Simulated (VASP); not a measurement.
CsI:

```
Cs I
1.0
     0.00000    3.89321    3.89321
     3.89321    0.00000    3.89321
     3.89321    3.89321    0.00000
Cs I
1 1
Direct
  0.00000 0.00000 0.00000
  0.50000 0.50000 0.50000
```

The cell was built by a generator and needn't be a form met in nature.

Base run:

```yaml
Program: VASP 6.6.1
Functional: r2SCAN
Potentials_or_basis: VASP PAW PBE potentials, release 64 (Cs_sv, I)
Cutoff: 520 eV
k_mesh: 4 × 4 × 4
Occupations: gaussian, width 0.01 eV
Spin: no spin polarisation
```

Its results: band gap on the k mesh 4.46 eV, direct; pressure 0.0 GPa.

Task: The run is repeated on the same cell with these changes: functional from r2SCAN to HSE06. What comes out?

Result: Band gap on the k mesh 4.87 eV, direct; pressure 0.1 GPa.

HSE06 gives the wider gap, since exact exchange removes part of the self-interaction.

Caveats: the PAW data sets were made with another functional, which shifts forces and pressure a little; spin-orbit coupling is left out, which moves the levels of the heavy elements.

A k mesh can miss the band edges.

Wall times with 2 atoms in the input: r2SCAN single point, 2 min; HSE06 single point, 9.1 min. They ran on one MPI rank of Intel Xeon Platinum 8488C (Sapphire Rapids). Launch command: `mpirun -np 1 vasp_std > vasp.out`. Each time covers all that its run computed. The hosts were shared with other jobs, which can slow a run.
